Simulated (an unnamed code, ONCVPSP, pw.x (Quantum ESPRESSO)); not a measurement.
# From atom to crystal: ONCV potential for cobalt (Co)

ONCVPSP 4.0.1.1 (patched build) input, shortened (lines: element, Z, core and valence counts, functional; n l f; lmax; l rc ep ncon nbas qcut; lloc lpopt rc5 dvloc0; l nproj debl; icmod fcfact rcfact), LDA (Perdew-Wang 92), scalar-relativistic:

```
  Co 27.00    5    2  -001012      upf
    1    0    2.00
    2    0    2.00
    2    1    6.00
    3    0    2.00
    3    1    6.00
    3    2    7.00
    4    0    2.00
    2
    0    1.90    0.00    3    7    2.70
    1    1.90    0.07    4    8    4.70
    2    1.20    0.00    4    9   11.80
    4    3    1.15    2.00
    0    2    3.30
    1    1    0.80
    2    3    2.90
    1    0.50    0.00
```

Atomic tests: cutoffs needed: 59 Ha and 67 Ha (the cutoffs (Ha) at which the residual kinetic energy of the hardest occupied pseudo-wave falls to 1 and 0.1 mHa per electron); ghost test: no bound ghost flagged; GHOST(+) flagged for s at 81.6 eV; largest excitation error: -128 meV (all-electron minus pseudo) for 3d6 4s0, out of 4 test configurations.

Crystal test: fcc Co in pw.x 7.5, no spin, 17³ k-points, Fermi–Dirac smearing 0.01 Ry, cutoffs 155/620 Ry. The reference is all-electron LAPW (unnamed code) with the same functional, mesh and smearing; V0 and B0 come from Birch–Murnaghan fits to the pressures at five volumes. Errors are pseudo minus all-electron; Δ is the rms difference of the E(V) curves that follow from these fits, minima aligned, over ±6 % about the mean V0. Mesh and smearing are coarse, so the numbers serve the comparison and aren't converged zero-temperature values; the lattice is a test structure that the element need not adopt. Spin polarisation and strong correlation are left out, which matters for this element.

```
V (Å³/atom)  P all-electron (GPa)  P pseudo (GPa)
      9.170                 16.94           10.59
      9.412                  7.48            1.61
      9.653                 -0.72           -6.15
      9.894                 -7.82          -12.86
     10.136                -13.97          -18.65
```

All-electron: a0 = 3.377 Å (V0 = 9.63 Å³/atom), B0 = 308.2 GPa.

Pseudopotential: mean pressure error (GPa): -5.47; a0 (Å): 3.357; a0 error (%): -0.60; B0 error (%): +3.0; Δ (meV/atom): 11.7. This is a poor potential for the solid.

At the middle volume, how do free energy and pressure move when the wave cutoff is lowered (ecutrho kept at four times it)?

```json
{"cutoff (Ry)": "70", "shift of F (meV/atom)": "+20975.7", "shift of P (GPa)": "-1093.10"}
{"cutoff (Ry)": "93", "shift of F (meV/atom)": "+3409.1", "shift of P (GPa)": "-328.16"}
{"cutoff (Ry)": "124", "shift of F (meV/atom)": "+71.8", "shift of P (GPa)": "-17.02"}
```

The run at the middle volume (165 k-points, 7 iterations) took about 46 s on one core of a shared host (Neoverse-V2, 96 threads, 742 GiB, load 84).
